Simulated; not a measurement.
Ni, A15: geometry optimisation

Level of theory: DFT, PBE, plane waves (420 eV) with PAW, scalar-relativistic.

k-point mesh 6×6×6, Fermi-Dirac smearing 0.05 eV, starting moments 0.80 ×8 μB. Cell and atoms relax.

Starting structure:

```yaml
crystal:
  lattice:
    - [4.4398105893, 0.0, 0.0]
    - [0.0, 4.4398105893, 0.0]
    - [0.0, 0.0, 4.4398105893]
  atoms:
    - { symbol: Ni, position: [0.0, 0.0, 0.0], spin: 0.8 }
    - { symbol: Ni, position: [0.5, 0.5, 0.5], spin: 0.8 }
    - { symbol: Ni, position: [0.25, 0.0, 0.5], spin: 0.8 }
    - { symbol: Ni, position: [0.75, 0.0, 0.5], spin: 0.8 }
    - { symbol: Ni, position: [0.5, 0.25, 0.0], spin: 0.8 }
    - { symbol: Ni, position: [0.5, 0.75, 0.0], spin: 0.8 }
    - { symbol: Ni, position: [0.0, 0.5, 0.25], spin: 0.8 }
    - { symbol: Ni, position: [0.0, 0.5, 0.75], spin: 0.8 }
hamiltonian:
  xc: pbe
  pseudopotentials:
    kind: paw
    paw:
      Ni: "pseudopotentials/Ni.paw"
basis:
  ecutwfc: 420
  fft_grid_basis: typed
kpoints:
  mp_grid: { grid: [6, 6, 6], shift: [0, 0, 0] }
magnetization:
  spin_polarized: true
scf:
  occupations: { method: fermi_dirac, width: 0.05 }
relax:
  max_steps: 60
  f_tol: 0.01
  cell: {}
```

Problem. What cell does the relaxation end in?

Solution. Pm-3n (spin ignored) with a = 4.467 Å; 11.14 Å³ per atom against 10.94 at the start (1.9 %).

Problem. How much energy does the relaxation gain?

Solution. 2.3 meV per atom.

Path of the relaxation (the plane waves are chosen anew near the end, which can shift the energy a little):

| step | E − E(final) (meV/atom) | V (Å³/atom) | P (GPa) | max force (eV/Å) |
| --- | --- | --- | --- | --- |
| 0 | 2.28 | 10.940 | 3.65 | 0.000 |
| 1 | 0.55 | 11.046 | 1.70 | 0.000 |
| 2 | 0.07 | 11.140 | 0.06 | 0.000 |
| 3 | 0.07 | 11.144 | 0.00 | 0.000 |
| 4 | 0.00 | 11.144 | -0.01 | 0.000 |

Problem. Which magnetic state does it end in?

Solution. ferromagnetic, net 0.57 μB per atom; moments 0.62 ×2, 0.61 ×6 μB.

The PBE relaxation behind this (8 atoms in its input) took 2.3 min of wall time on 2 threads (processor not recorded). The program was a development build.
